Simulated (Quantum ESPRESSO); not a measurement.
The system is AlO.

```
CELL_PARAMETERS angstrom
2.76919 0.00000 0.00000
0.00000 2.76919 0.00000
0.00000 0.00000 2.76919
ATOMIC_POSITIONS crystal
Al 0.50000 0.50000 0.50000
O 0.00000 0.00000 0.00000
```

The cell was built by a generator and needn't be a form met in nature.

* Program: Quantum ESPRESSO 7.5
* Task: single point
* Functional: PBE
* Potentials or basis: SSSP 1.3 efficiency PBE
* Cutoff: 748 eV
* Density cutoff: 5987 eV
* k mesh: 10 × 10 × 10
* Occupations: fermi-dirac, width 0.05 eV
* Spin: no spin polarisation

On this cell: pressure -0.2 GPa; largest force zero by symmetry; band gap on the k mesh none (metal or under the smearing width).

The same run follows on a disturbed copy (atoms moved at random, drawn with an rms of 0.05 Å):

```xyz
2
Lattice="2.7692 0.0000 0.0000 0.0000 2.7692 0.0000 0.0000 0.0000 2.7692" Properties=species:S:1:pos:R:3 pbc="T T T"
Al    1.3506    1.3663    1.3732
O     0.0009    0.0080   -0.0481
```

What does the disturbed cell give?

The energy (extrapolated to zero smearing) moves by -4.7 meV/atom; pressure -0.2 GPa; largest force 0.329 eV/Å; band gap on the k mesh none (metal or under the smearing width).

Forces in eV/Å, atoms in the order of the input:
```
Al  -0.201 -0.152  0.212
O    0.201  0.152 -0.212
```

The energy falls, though the first cell shows no forces: that form is unstable against this distortion, unless noise or another electronic state is at work.

Caveats: an odd number of electrons without spin polarisation forces a metal; a magnetic or distorted state may lie lower.

Of two timed runs behind this (PBE single point; inputs of 2 atoms), the shorter took 9.3 s of wall time and the longer 43 s, on one thread of Arm Neoverse V2. Launch command: `OMP_NUM_THREADS=1 pw.x -in pw.in > pw.out`. The hosts were shared, so the times are rough.
